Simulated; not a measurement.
Computed with DFT PBE, scalar-relativistic, plane waves, PAW. Settings: cutoff 420 eV, Γ-centred meshes spaced at most about 0.3 Å⁻¹, and about 0.25 Å⁻¹ or finer for metals (2π included), Gaussian smearing. No spin polarisation.

These are static total energies at zero pressure.

Task: Which of these relaxed structures of Al4Te is the lowest in energy?
A.

```xyz
5
Lattice="5.0041 0.0000 0.0000 0.0000 5.0041 0.0000 0.0000 0.0000 5.0041" Properties=species:S:1:pos:R:3 pbc="T T T"
Al    1.5673    1.5673    1.5673
Al    3.4367    3.4367    1.5673
Al    1.5673    3.4367    3.4367
Al    3.4367    1.5673    3.4367
Te    0.0000    0.0000    0.0000
```

B.

```xyz
5
Lattice="-3.2304 3.2304 3.2304 3.2304 -3.2304 3.2304 3.2304 3.2304 -3.2304" Properties=species:S:1:pos:R:3 pbc="T T T"
Al    1.6152    1.6152    1.6152
Al   -1.6152    1.6152    1.6152
Al    1.6152    1.6152   -1.6152
Al    1.6152   -1.6152    1.6152
Te    0.0000    0.0000    0.0000
```

C.

```xyz
5
Lattice="3.4347 0.0000 0.0000 0.0000 3.4347 0.0000 0.0000 0.0000 9.1816" Properties=species:S:1:pos:R:3 pbc="T T T"
Al    0.0000    0.0000    3.2740
Al    0.0000    0.0000    5.9077
Al    1.7174    1.7174    1.8348
Al    1.7174    1.7174    7.3468
Te    0.0000    0.0000    0.0000
```

Result: C. The next of these, A, lies 165 meV/atom higher. Forms: C P4/mmm; A P-43m; B Im-3m. Counting Al atoms around Te (those within 1.25 times the shortest such distance or 1.15 times the sum of covalent radii): C has Te 10; A has Te 4; B has Te 8. All come from invented guesses. The lowest form computed isn't among them: it has space group I4/mmm (No. 139), 20.8 Å³/atom and lies 100 meV/atom below the best shown. Even the lowest of the cells shown lies +0.26 eV/atom against the elements.

These runs have no spin–orbit coupling, which can matter for Te. Cells relaxed within their symmetry can be saddle points. Some types were kept out of the candidates beforehand, so the set may lack a known form.
